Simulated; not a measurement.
# BiSb

```
Sb Bi
1.0
     0.00000    3.56915    3.56915
     3.56915    0.00000    3.56915
     3.56915    3.56915    0.00000
Sb Bi
1 1
Cartesian
  0.0000 0.0000 0.0000
  1.7846 1.7846 1.7846
```

Atom numbers follow the list: Sb1, Bi2.

The structure comes from a relaxation in the same program, started in the zincblende type, and has space group F-43m. Whether it is a known phase or the ground state wasn't checked.

No spin–orbit coupling, which matters for the heavy atoms here.

All numbers are computed: DFT, PBE, all-electron LAPW, scalar-relativistic; DFT, PBE, PAW with the program's default frozen-core files, scalar-relativistic.

For LAPW: a Γ-centred 10×10×10 k mesh, Fermi–Dirac smearing of 0.08 eV, basis error target 1 meV/atom, no spin polarisation. PAW takes a cutoff of 420 eV at this cell. The runs share mesh, smearing and spin set-up. Values come from LAPW unless marked.

```
Löwdin charges (with 0.06 e of the cell spilling out of the atomic basis, so their sizes and signs hang on that basis) : Sb1 -0.10, Bi2 0.16 e
Band gap                                                                                                               : none: bands cross the Fermi level, a metal
Volume per atom                                                                                                        : 45.47 Å³
Pressure at this cell                                                                                                  : 0.06 GPa
```

Question: Predict this quantity. Bader charges (from the PAW run).

Answer: Sb1 -0.23, Bi2 +0.23 e.

Question: Predict this quantity. Density of states at the Fermi level (0.2 eV bin).

Answer: 0.90 states/eV per cell.

Of two timed runs behind this (inputs of 2 atoms), the shorter took 33 s of wall time and the longer 50 s, on one thread (processor not recorded). The program was a development build.
